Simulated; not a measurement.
# LiCl: reading a single point

```yaml
crystal:
  lattice:
    - [0.00467, 2.44316, 2.40316]
    - [2.44336, 0.01270, 2.39512]
    - [2.45764, 2.44941, -0.00157]
  atoms:
    - { symbol: Li, position: [0.99576, 0.98811, 0.02047] }
    - { symbol: Cl, position: [0.47289, 0.51273, 0.47528] }
```

Single point with r2SCAN, no spin polarisation. Cutoff 500 eV, PAW datasets, 6×6×6 (shifted by 0, 0.5, 0.5 steps) k mesh, fermi-dirac filling (width 0.1 eV).

Question: Is it stable against the elements?

Answer: -2.01 eV an atom against the elements' usual phases (free molecules for gases, crystals otherwise, with no correction for O₂ or N₂), so it is bound against them; other compounds may still compete. Relaxing would lower it.

Question: What is the band gap?

Answer: The gap on the k mesh is 8.06 eV; the mesh may miss the band edges, so the true gap of this level can be smaller.

Question: Describe some of the short contacts.

Answer: Li–Cl at 2.27 Å: least valence density 0.15 e/Å³ and ELF 0.03 there, a closed-shell (ionic or weak) contact. Both are smooth PAW fields, read partly inside the augmentation spheres.

Question: Which atom feels the largest force, and which way?

Answer: The largest is on Li1 (and as large on other atoms): 0.34 eV/Å, components (-0.08, -0.33, 0.01). It makes 166° with the line to a nearest neighbour, Cl2 at 2.27 Å, pointing away from it.

Question: What does the stress say?

Answer: The pressure is 8.1 GPa (compression positive), so with the atoms held at these fractions the cell would first expand. The principal stresses 6.7, 8.2, 9.3 GPa differ, so its shape would change too.

Origin: a known structure type with other elements, at an estimated volume, so it need not be a known compound. Caveats: an odd or shifted mesh can miss the band edges, so this level's true gap may be smaller.

The run behind this (2 atoms in its input) took 18 s on one thread (processor not recorded). The program was a development build.
